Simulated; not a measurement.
## Levels of theory for In3As2N (ordering on zincblende)

All numbers come from an electronic-structure code. All values are calculated for a non-magnetic cell, which may be hypothetical.

In3As2N, ordered on the zincblende lattice (P3m1) with 6 atoms a cell, relaxed with r2SCAN. It is trigonal, P3m1 (No. 156); a = 4.053 Å, c = 10.071 Å in the conventional setting, 23.88 Å³ an atom. N is surrounded by 4 In at 2.16–2.40 Å; As is surrounded by 4 In at 2.57–2.64 Å; As is surrounded by 4 In at 2.58–2.61 Å; In is surrounded by 3 N at 2.40 Å and 1 As at 2.64 Å; In is surrounded by 4 As at 2.57–2.61 Å; In is surrounded by 1 N at 2.16 Å and 3 As at 2.58 Å.

Relaxed lattice by functional, symmetry kept:

| functional | k mesh | a (Å) | c (Å) | volume (Å³/atom) |
| --- | --- | --- | --- | --- |
| PBE | 12×12×4 | 4.098 | 10.211 | 24.76 |
| r2SCAN | 6×6×2 | 4.053 | 10.071 | 23.88 |

Band edges at fixed r2SCAN geometry:
```tsv
level	k mesh	gap (eV)	kind	edges	least direct gap (eV)	rough cost
PBE	12×12×4	none (overlap 0.26)	–	–	–	120 core-seconds
PBE+SOC	12×12×4	none (overlap 0.19)	–	–	–	12 core-minutes
r2SCAN	12×12×4	none (overlap 0.15)	–	–	–	3 core-minutes
```
All runs use a smearing of 0.02 eV.
Wave cutoffs: 420 eV, 500 eV (r2SCAN).
Points off the special ones are mesh points or PBE's searched band edges, reused at the other levels.
Costs come from shared machines and give only the order; PBE's includes the band path. The runs had 4 threads of Arm Neoverse N1, with other jobs on the host.

r2SCAN gives no gap: the lowest nominally empty band dips 0.15 eV below the top of the last filled one (its bottom at K–Γ (0.75 of the way from K), the top at Γ), so the cell is a metal or semimetal at this level. PBE+SOC gives no gap: the lowest nominally empty band dips 0.19 eV below the top of the last filled one (its bottom at K–Γ (0.75 of the way from K), the top at Γ), so the cell is a metal or semimetal at this level.

No level opens a gap, but no hybrid is among them, and semilocal functionals can close a real gap.

Only the levels marked +SOC include spin-orbit coupling.
